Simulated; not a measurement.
Mo₂C: relaxed-ion elastic tensor

These are results of DFT PBE, scalar-relativistic, plane waves, PAW, not measurements. Plane waves to 420 eV; Γ-centred k mesh 18×18×18; Fermi-Dirac smearing of 0.15 eV. No spin polarisation.

Equilibrium structure at this level:
```yaml
crystal:
  lattice:
    - [1.49600, 0.86372, 4.82992]
    - [-1.49600, 0.86372, 4.82992]
    - [0.00000, -1.72743, 4.82992]
  atoms:
    - { symbol: Mo, position: [0.75153, 0.75153, 0.75153] }
    - { symbol: Mo, position: [0.24847, 0.24847, 0.24847] }
    - { symbol: C, position: [0.00000, 0.00000, 0.00000] }
```

The structure comes from a generated guess, relaxed at this level; another structure or a mixture of phases may lie lower. In a metal, frequencies and elastic constants depend on the k mesh and the smearing, soft modes and shear constants most.

(1) Give the relaxed-ion elastic constants (GPa, Voigt order xx yy zz yz xz xy, on the Cartesian axes of the cell above).

(2) Is the crystal stable against homogeneous strain?

(3) And the moduli of a polycrystal (Hill averages)?

Results:

(1)
C11 = 450.7, C12 = 153.8, C13 = 184.6, C14 = -8.3, C22 = 450.7, C23 = 184.6, C24 = 8.3, C33 = 488.7, C44 = 81.4, C55 = 81.4, C56 = -8.3, C66 = 148.4 GPa; the others vanish.

(2) Yes: the least eigenvalue of the tensor is 80.4 GPa.

(3) B = 270 GPa, G = 115 GPa, E = 302 GPa, ν = 0.31.

Timing: the PBE elastic-constant run behind this (3 atoms in its input) took 10 min of wall time on one thread of AMD EPYC 9R45 (Zen 5), with a peak memory of 1.4 GiB. Command: `dft run input.yaml --threads 1 --pin off --max-ram 3072MiB --backend cpu --events-out ev --progress --plain --runs-dir out`. The host was shared, so the time is rough. The program was a development build.
